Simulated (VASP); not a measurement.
Set up this calculation in VASP 6.6.1, as the native input.

```yaml
Task: relaxation of the atoms
Functional: LDA
Potentials_or_basis: VASP PAW LDA potentials, release 64 (Si, Co)
Cutoff: 520 eV
k_mesh: 13 × 13 × 1
Occupations: methfessel-paxton, width 0.1 eV
Spin: no spin polarisation
Further_INCAR_settings: ALGO = Fast; EDIFF = 1e-07; IBRION = 2; EDIFFG = -0.005; NSW = 40
```

The structure of CoSi2 lies in POSCAR:

```
CoSi2
1.0
    3.8402969286      0.0000000000      0.0000000000
   -1.9201484643      3.3257946983      0.0000000000
    0.0000000000      0.0000000000     20.7200000000
Si Co
6 3
Direct
    0.6666666667      0.3333333333      0.3137065637
    0.3333333333      0.6666666667      0.3882239382
    0.0000000000      0.0000000000      0.4627413127
    0.6666666667      0.3333333333      0.5372586873
    0.3333333333      0.6666666667      0.6117760618
    0.0000000000      0.0000000000      0.6862934363
    0.0000000000      0.0000000000      0.3509652510
    0.3333333333      0.6666666667      0.5000000000
    0.6666666667      0.3333333333      0.6490347490
```

The cell was built by a generator and needn't be a form met in nature.

One way to write it, as run:

INCAR

```
SYSTEM = CoSi2
ALGO = Fast
EDIFF = 1E-7
EDIFFG = -0.005
ENCUT = 520
IBRION = 2
ISIF = 2
ISMEAR = 1
LASPH = .True.
LCHARG = .False.
LREAL = .False.
LWAVE = .False.
NELM = 100
NSW = 40
PREC = Accurate
SIGMA = 0.1
```

KPOINTS

```
k-points
0
Gamma
  13 13 1
  0 0 0
```

Potentials or basis: VASP PAW LDA potentials, release 64 (Si, Co).

The run is started by

```bash
$ cat potpaw_LDA.64/Si/POTCAR potpaw_LDA.64/Co/POTCAR > POTCAR
$ mpirun -np 1 vasp_std > vasp.out
```

It gave:

```json
{
 "Energy gained by relaxing": "43.0 meV/atom",
 "Ionic steps": "14",
 "Largest force after relaxing": "0.004 eV/Å",
 "Band gap on the k mesh": "none (metal or under the smearing width)"
}
```

Run time: 33 min on 1 thread of Intel(R) Xeon(R) 6975P-C (Granite Rapids), with other jobs on the host, peak memory 0.38 GiB.
